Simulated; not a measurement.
**O-17 nuclear quadrupole resonance in SiO₂**

Cell: a COD entry (perhaps calculated rather than measured) whose atoms were relaxed with PBE, the cell held.

```
Si O
1.0
     7.09000    0.00000    0.00000
     0.00000    7.22000    0.00000
     0.00000    0.00000    7.30000
Si O
8 16
Cartesian
  3.5460 3.6074 3.3614
  -0.0010 3.6126 7.0114
  3.5440 7.2174 0.2886
  7.0910 0.0026 3.9386
  5.0213 5.4175 5.4717
  5.6137 1.8025 1.8217
  2.0687 1.8075 5.4783
  1.4763 5.4125 1.8283
  4.0896 4.8381 4.2726
  6.5454 2.3819 0.6226
  3.0004 1.2281 6.6774
  0.5446 5.9919 3.0274
  1.1749 0.5792 4.9021
  2.3701 6.6408 1.2521
  5.9151 4.1892 6.0479
  4.7199 3.0308 2.3979
  0.5362 4.8374 0.6335
  3.0088 2.3826 4.2835
  6.5538 1.2274 3.0165
  4.0812 5.9926 6.6665
  4.7241 0.5697 1.2481
  5.9109 6.6503 4.8981
  2.3659 4.1797 2.4019
  1.1791 3.0403 6.0519
```

Atoms are numbered from 1 in the order listed; like atoms form one site, named after its first atom.

Computed with an electronic-structure code: DFT, r2SCAN, plane waves and PAW, scalar-relativistic, 500 eV cutoff, Γ-centred 3×3×3 k-points, Fermi–Dirac smearing 0.02 eV.

O-17: I = 5/2, Q = -25.58 mb (year-2017 value). Static lattice, zero field.

**Question.** At which frequencies do the O-17 NQR lines lie?

**Answer.** For I = 5/2 and η = 0 the lines are 3|C_Q|/20 and twice that; η pulls their ratio below 2.

```
site                     atoms  V_zz (10²¹ V/m²)  C_Q (MHz)     η  line frequencies (MHz)
  O9  9, 10, 11, 12, 17, 18, …              9.94      -6.15  0.09             0.930, 1.84
 O13            13, 14, 15, 16              9.94      -6.15  0.12             0.937, 1.84
 O21            21, 22, 23, 24              9.93      -6.14  0.12             0.937, 1.84
```

At O9, O13 and O21 V_zz runs parallel to the line that joins its two neighbours (within 2°) in each case.

At this cell the principal stresses reach 5 GPa in size with r2SCAN, which can matter for small gradients. The database positions were far from equilibrium, so the relaxed structure may not be the compound's real one.

A run of the calculation behind this (24 atoms in its input) took 40 s of wall time on one thread of Intel Xeon 6975P-C (Granite Rapids). The command was `dft run input.yaml --threads 1 --pin off --max-ram 3072MiB --backend cpu --events-out ev --progress --plain --runs-dir out`. The host was shared, and the program was a development build.
